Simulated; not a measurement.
Method: DFT PBE, scalar-relativistic, plane waves, PAW. Each cell gets a short relaxation within its symmetry: 420 eV, a coarse mesh through Γ, smearing of 0.15 eV, at most 16 steps to 0.08 eV/Å and 0.8 GPa. Magnetic atoms start with parallel moments. Energies are free energies per atom, good to about 0.1 eV/atom between metallic cells, end volumes are rough, and groups of ends are read at 0.1 Å.

Two unrelaxed guesses for ScTiF₅:

A.

```xyz
7
Lattice="-1.8750 3.1500 3.8500 1.8750 -3.1500 3.8500 1.8750 3.1500 -3.8500" Properties=species:S:1:pos:R:3 pbc="T T T"
Sc    0.0000    0.0000    3.8500
Ti    0.0000    0.0000    0.0000
F     0.0000    0.0000    5.7750
F     1.8750    0.0000    0.0000
F     0.0000    0.0000    1.9250
F     0.0000    1.9530    0.0000
F     0.0000    4.3470    0.0000
```

B.

```xyz
7
Lattice="3.5847 0.0000 0.0000 0.0000 3.5847 0.0000 0.0000 0.0000 6.5172" Properties=species:S:1:pos:R:3 pbc="T T T"
Sc    1.7923    1.7923    0.0000
Ti    0.0000    0.0000    3.2586
F     0.0000    1.7923    1.7931
F     0.0000    1.7923    4.7241
F     1.7923    0.0000    1.7931
F     1.7923    0.0000    4.7241
F     0.0000    0.0000    0.0000
```

Task: Which is lower as given, and which after relaxing?

Result: As given, A is lower by 0.26 eV/atom. Relaxed, A is lower by 0.22 eV/atom, so the order holds. A goes from Immm at 13.0 Å³/atom to Immm at 14.8 Å³/atom and gains 0.09 eV/atom. B goes from P4/mmm at 12.0 Å³/atom to P4/mmm at 10.4 Å³/atom and gains 0.12 eV/atom. The closest pair in A goes from Ti–F at 1.88 Å to Ti–F at 1.92 Å. The closest pair in B goes from Ti–F at 2.32 Å to Ti–F at 2.15 Å. At the end: counting F atoms around Sc and Ti (those within 1.25 times the shortest such distance or 1.15 times the sum of covalent radii, 1.27 where that leaves under three; a plus sign parts nearer from farther groups), A has Sc 2+4, Ti 6 and B has Sc 12, Ti 8.

Other magnetic orders may lie lower.

Time and hardware: of two of the runs behind this (PBE cell relaxation; inputs of 7 atoms), the shorter took 13 s of wall time and the longer 41 s, on one thread of Intel Xeon 6975P-C (Granite Rapids). Launch command: `dft run input.yaml --threads 1 --pin off --max-ram 2560MiB --backend cpu --events-out ev --progress --plain --runs-dir out`. The hosts were shared with other jobs. The program was a development build.
